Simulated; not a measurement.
Level of theory: DFT PBE, scalar-relativistic, plane waves, PAW. All cells share a 420 eV cutoff and Γ-centred k meshes spaced about 0.3 Å⁻¹ or finer (0.25 for metals, 2π included). No spin polarisation.

This relaxed Zn6O cell comes from a structure search over trial cells.

```
Zn O
1.0
     2.99821    0.00000    0.00000
    -1.49911    2.59653    0.00000
     0.00000    0.00000   13.21989
Zn O
6 1
Direct
  0.33333 0.66667 0.23099
  0.00000 0.00000 0.01093
  0.00000 0.00000 0.37905
  0.33333 0.66667 0.53260
  0.00000 0.00000 0.68874
  0.33333 0.66667 0.84705
  0.33333 0.66667 0.08563
```

Task: Is this structure dynamically stable?

Result: It is locally stable on this q mesh, but a lower structure lies near. The phonons at Γ show no imaginary mode. (Phonon run: 12×12×4 k mesh, Gaussian smearing of 0.10 eV.) With atoms moved at random and symmetry off, it falls by 13 meV/atom into R3m (No. 160). Conventional cell: a = 2.997 Å, c = 39.631 Å. Zn on its first site is surrounded by 1 O at 1.91 Å, 3 Zn at 2.61 Å and 6 Zn at 3.00 Å; around Zn on its second site lie 3 O at 1.99 Å, 3 Zn at 2.74 Å and 6 Zn at 3.00 Å; around Zn on its third site lie 6 Zn at 2.61–2.68 Å and 6 Zn at 3.00 Å; O is surrounded by 4 Zn at 1.91–1.99 Å; 3 more sites not described.

```
Zn O
1.0
     1.49851    0.86516   13.21042
    -1.49851    0.86516   13.21042
     0.00000   -1.73033   13.21042
Zn O
6 1
Cartesian
  0.0000 0.0000 26.6940
  0.0000 0.0000 10.5817
  0.0000 0.0000 15.4400
  0.0000 0.0000 30.6980
  0.0000 0.0000 19.5561
  0.0000 0.0000 34.8731
  0.0000 0.0000 24.7803
```

Phonons of metals hang on the k mesh and the smearing.

Wall times, where recorded: PBE cell relaxation (2 runs, 7 atoms), 3.9 to 9.9 min each on one thread; PBE phonon run, 11 min on 3 threads. They ran on Arm Neoverse V2 or Intel Xeon 6975P-C (Granite Rapids). Launch command of the longest: `dft run input.yaml --threads 3 --pin off --max-ram 7680MiB --backend cpu --events-out ev --progress --plain --runs-dir out`. This isn't a like-for-like benchmark. The hosts were shared, so the times are rough. The program was a development build.
